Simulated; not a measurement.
All numbers below come from an electronic-structure code, DFT PBE, scalar-relativistic, plane waves, PAW. Settings: cutoff 420 eV, Γ-centred meshes spaced at most about 0.3 Å⁻¹, and about 0.25 Å⁻¹ or finer for metals (2π included), Gaussian smearing. No spin polarisation.

All energies are static (0 K, no zero-point motion).

Compare these two cells of BeZn4O, each relaxed at this level.

A. Space group P4/mmm (No. 123), tetragonal, a = 3.842 Å, c = 5.594 Å. Be has 8 Zn at 2.46 Å and 4 O at 2.72 Å; around Zn lie 2 Be at 2.46 Å, 2 O at 2.46 Å, 1 Zn at 2.52 Å, 4 Zn at 2.72 Å and 1 Zn at 3.08 Å; around O lie 8 Zn at 2.46 Å and 4 Be at 2.72 Å.

B. Space group P4/mmm (No. 123), tetragonal, a = 3.836 Å, c = 5.570 Å. Be has 8 Zn at 2.35 Å; around Zn lie 2 Be at 2.35 Å, 2 O at 2.39 Å and 6 Zn at 2.71–2.84 Å; O has 8 Zn at 2.39 Å.

Question: Which is lower in energy, and by how much?

Answer: B is lower, by 223 meV/atom. A has space group P4/mmm (No. 123), 13.8 Å³/atom and no gap on its mesh; B has space group P4/mmm (No. 123), 13.7 Å³/atom and no gap. Counting Be or Zn atoms around O (for each partner element, those within 1.25 times its shortest distance or 1.15 times the sum of covalent radii, where it is the nearest in units of that sum or under 1.3; the shortest distance is added where it is long for a bond), A has O 8 from 2.5 Å and B has O 8 from 2.4 Å. Both come from invented guesses.

Cells relaxed within their symmetry can be saddle points.
